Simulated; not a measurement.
Relaxed free-standing sheet of BN (a trial structure of the honeycomb type):

```
B N
1.0
     2.50884    0.00000    0.00000
    -1.25442    2.17272    0.00000
     0.00000    0.00000   28.00000
B N
1 1
Direct
  0.33333 0.66667 0.50000
  0.66667 0.33333 0.50000
```

Theory: DFT PBE+D3(BJ), scalar-relativistic, plane waves, PAW. Cutoff 420 eV; k points 12×12×1 on the computed 2-atom cell (Γ-centred); Gaussian smearing, width 0.02 eV; no spin polarisation. The sheet is isolated along c (Coulomb cut-off).

| Quantity | Value |
| --- | --- |
| Band gap on the sampled k points | 4.68 eV |
| Least direct gap | 4.68 eV (the gap is direct) |
| Ionisation potential from the Kohn-Sham band edge | 5.82 eV |
| Electron affinity from the Kohn-Sham band edge | 1.14 eV |
| Bader charges (e) | B1 2.22, N2 -2.22 |

The PBE+D3(BJ) single point behind this (2 atoms in its input) needed 82 s of wall time on one thread (processor not recorded). The program was a development build.
